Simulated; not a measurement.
**Computed properties of In4PN3 (ordering on wurtzite)**

All numbers come from a plane-wave code. All values are calculated for a non-magnetic cell, which may be hypothetical.

In4PN3, ordered on the wurtzite lattice (P3m1) with 8 atoms a cell, relaxed with r2SCAN. Space group P3m1 (No. 156), trigonal; conventional cell a = 3.679 Å, c = 12.148 Å, 17.79 Å³ an atom. N is surrounded by 4 In at 2.18–2.21 Å; N is surrounded by 4 In at 2.16–2.22 Å; N is surrounded by 4 In at 2.17–2.21 Å; P is surrounded by 4 In at 2.44–2.57 Å; In is surrounded by 4 N at 2.18–2.21 Å; In is surrounded by 1 N at 2.16 Å and 3 P at 2.44 Å; In is surrounded by 4 N at 2.17–2.22 Å; In is surrounded by 3 N at 2.21 Å and 1 P at 2.57 Å.

```cif
data_structure
_symmetry_space_group_name_H-M 'P3m1'
_symmetry_Int_Tables_number 156
_cell_length_a 3.6785
_cell_length_b 3.6785
_cell_length_c 12.1478
_cell_angle_alpha 90.000
_cell_angle_beta 90.000
_cell_angle_gamma 120.000
_cell_volume 142.36
loop_
_atom_site_label
_atom_site_type_symbol
_atom_site_symmetry_multiplicity
_atom_site_Wyckoff_symbol
_atom_site_fract_x
_atom_site_fract_y
_atom_site_fract_z
_atom_site_occupancy
N1 N 1 c 0.66667 0.33333 0.98136 1
N2 N 1 c 0.66667 0.33333 0.52137 1
N3 N 1 b 0.33333 0.66667 0.75184 1
P1 P 1 b 0.33333 0.66667 0.24410 1
In1 In 1 c 0.66667 0.33333 0.80230 1
In2 In 1 c 0.66667 0.33333 0.34315 1
In3 In 1 b 0.33333 0.66667 0.57324 1
In4 In 1 b 0.33333 0.66667 0.03265 1
```

Relaxed lattice by functional, symmetry kept:

| functional | k mesh | a (Å) | c (Å) | volume (Å³/atom) |
| --- | --- | --- | --- | --- |
| PBE | 12×12×2 | 3.713 | 12.284 | 18.33 |
| r2SCAN | 12×12×2 | 3.679 | 12.148 | 17.79 |

On this one geometry the levels give:
```tsv
level	k mesh	gap (eV)	kind	edges	least direct gap (eV)
PBE	12×12×2	none (overlap 0.41)	–	–	–
PBE+SOC	12×12×2	none (overlap 0.38)	–	–	–
r2SCAN	12×12×2	none (overlap 0.30)	–	–	–
```
All runs use a smearing of 0.02 eV.
Wave cutoffs: 420 eV, 500 eV (r2SCAN).
Points off the special ones are mesh points or PBE's searched band edges, reused at the other levels.

With r2SCAN the bands overlap by 0.30 eV (counted from 1, band 36 peaks at Γ and band 37 bottoms out at K–Γ (0.75 of the way from K)): no gap. PBE+SOC gives no gap: the lowest nominally empty band dips 0.38 eV below the top of the last filled one (its bottom at K–Γ (0.75 of the way from K), the top at Γ), so the cell is a metal or semimetal at this level.

No level opens a gap, but no hybrid is among them, and semilocal functionals can close a real gap.

Only the levels marked +SOC include spin-orbit coupling.

Run times: 5 timed runs behind this (inputs of 8 atoms) took 11 to 71 s of wall time each (median 20 s), on 2 threads of AMD EPYC 7R13 (Zen 3), plus one NVIDIA H100 GPU for one of the runs. For example: r2SCAN single point, 18 s on 2 threads; PBE band structure, 20 s on 2 threads; r2SCAN relaxation, 60 s on 2 threads; PBE relaxation, 71 s on 2 threads. Launch command of the longest: `dft run input.yaml --threads 2 --pin off --max-ram 18432MiB --backend cpu --events-out ev --progress --plain --runs-dir out`. This isn't a like-for-like benchmark. The hosts were shared with other jobs. The program was a development build.
